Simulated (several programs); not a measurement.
**Ga2AsP (ordering on wurtzite) from semi-empirical methods to plane-wave DFT**

Ga2AsP, ordered on the wurtzite lattice (P3m1) with 4 atoms a cell, relaxed with r2SCAN in the unnamed code, was computed with several methods. The symmetry is P3m1 (No. 156, trigonal); conventional cell a = 3.918 Å, c = 6.459 Å, 21.47 Å³ an atom. P is surrounded by 4 Ga at 2.37–2.39 Å; As is surrounded by 4 Ga at 2.42–2.46 Å; Ga is surrounded by 1 P at 2.37 Å and 3 As at 2.42 Å; Ga is surrounded by 3 P at 2.39 Å and 1 As at 2.46 Å. These are computed values for a spin-unpolarised cell that may be hypothetical; none is a measurement.

Space group P3m1 (No. 156). a = 3.918 Å, b = 3.918 Å, c = 6.459 Å, α = 90.00°, β = 90.00°, γ = 120.00°
```csv
atom,site,symmetry,x,y,z
P,1c,3m.,0.6667,0.3333,0.9999
As,1b,3m.,0.3333,0.6667,0.4988
Ga,1c,3m.,0.6667,0.3333,0.6329
Ga,1b,3m.,0.3333,0.6667,0.1184
```

Gaps and times are for a single point on this cell; volume and bulk modulus come from each method's own relaxation or energy curve at fixed shape, which is too stiff where a cell has free coordinates or axes. Times are rough, from shared hosts (Arm Neoverse N1; Arm Neoverse V1; Arm Neoverse V2), and each method has its own mesh and cell size. A double dagger marks a value from a curve with shape and coordinates held. PM6 (MOPAC), PM7 (MOPAC), GFN1-xTB (tblite), GFN2-xTB (tblite) treat a cluster of cells at its zone centre, which samples few k points: where these miss a band edge, the gap comes out too large for that reason alone. Gaps from k meshes are read at a limited set of points (mesh, symmetry points, PBE's band edges), so each method's own least gap may be somewhat smaller. xTB and the PM methods were fitted mostly to molecules, and can miss a solid's gap by electronvolts. Minimal bases can be far off for gaps. Times of the plane-wave ladder aren't listed, since it ran on unlike processors and cards. GLLB-SC's gap includes the derivative discontinuity. G0W0 is at finite bands, cutoff and mesh. d marks a direct gap, i an indirect one (no mark: not told apart), a dash a value that wasn't computed or didn't pass its checks.

| method | kind | gap (eV) | own volume (Å³/atom) | bulk modulus (GPa) | atoms computed | processor time |
| --- | --- | --- | --- | --- | --- | --- |
| light PBE (260 eV and a coarse mesh) | light plane-wave | 0.91 d | – | – | 4 | 3.4 s |
| GFN1-xTB (tblite) | tight binding | 0.43 | – | – | cluster | – |
| GFN2-xTB (tblite) | tight binding | 2.16 | – | – | cluster | – |
| PBE/SZV (CP2K) | small basis | 1.33 d | 23.32‡ | 66‡ | 4 | – |
| PM7 (MOPAC) | semi-empirical | 5.73 | – | – | cluster | – |
| PM6 (MOPAC) | semi-empirical | 3.77 | – | – | cluster | – |
| PBE | semilocal | 0.89 d | 22.23 | 68‡ | 4 | – |
| PBE/single zeta (GPAW) | small basis | 0.99 d | – | – | 4 | – |
| PBE/DZVP (CP2K) | small basis | 0.86 d | 22.49‡ | 65‡ | 4 | – |
| GLLB-SC (GPAW) | model potential | 1.58 | – | – | 4 | – |
| r2SCAN | semilocal | 1.28 d | 21.47 | 80‡ | 4 | – |
| PBE+SOC | semilocal | 0.81 d | – | – | 4 | – |
| HSE06 | hybrid | 1.66 d | – | – | 4 | – |
| PBE0 | hybrid | 2.30 d | – | – | 4 | – |
| G0W0@PBE (140 eV screening cutoff) | many-body | 1.57 | – | – | 4 | – |
| G0W0@HSE06 (140 eV screening cutoff) | many-body | 1.92 | – | – | 4 | – |

Against HSE06 (1.66 eV) and with closed or daggered gaps left aside, the nearest gap at the points sampled is that of GLLB-SC (GPAW) (-0.08 eV) and the farthest that of PM7 (MOPAC) (+4.07 eV). HSE06 is only a yardstick of convenience, and nearness to it can be luck.

Volumes against r2SCAN's: PBE +3.6 %.

Only the rows marked +SOC include spin-orbit coupling.
